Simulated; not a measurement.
Calculated coordination and ⁷Li quadrupole coupling for Li3BN2

Cell: a computed structure from the Materials Project (it need not be an observed phase) whose atoms were relaxed with PBE, the cell held.

Space group I4_1/amd:1 (No. 141); a = 6.6323, c = 10.3694 Å.

```
site  Wyckoff  site symmetry       x       y       z
 Li1       8e           2mm.  0.0000  0.0000  0.6255
 Li5      16g            ..2  0.2756  0.2756  0.5000
   B       8e           2mm.  0.0000  0.0000  0.8530
   N      16h            .m.  0.5000  0.7033  0.3484
```

One atom of each set is listed; the run and its k-mesh use a cell of 24 atoms with edges of 6.99, 6.99, 6.99 Å.

Computed with an electronic-structure code: DFT, r2SCAN, plane waves and PAW, scalar-relativistic, 500 eV cutoff, Γ-centred 6×6×6 k-points, Fermi–Dirac smearing 0.02 eV.

Q(⁷Li) = -40.10 mb.

Q: Rank these Li sites by |C_Q|, smallest first.
A. Li1: 2 N at 1.99 Å, angle 164°; also 4 N at 2.68–3.04 Å
B. Li5: 4 N at 2.10–2.17 Å

A: B (0.051 MHz, η = 0.50), A (0.489 MHz, η = 0.06).

At Li1 V_zz points along the line of its two bonds (within 1°). Like point charges on the first shell alone (each adding as 1/d³) would give the same order.

The largest force is 0.4 eV/Å, so the atoms aren't at the calculated equilibrium and relaxing them would move these values. With these PAW files V_zz is typically within 2 to 3 % of all-electron values, but misses above 10 % occur on Li.

Time and hardware: the run behind this (24 atoms in its input) took 72 s of wall time on one thread of Arm Neoverse V2. The command was `dft run input.yaml --threads 1 --pin off --max-ram 2560MiB --backend cpu --events-out ev --progress --plain --runs-dir out`. The host was shared with other jobs. The program was a development build.
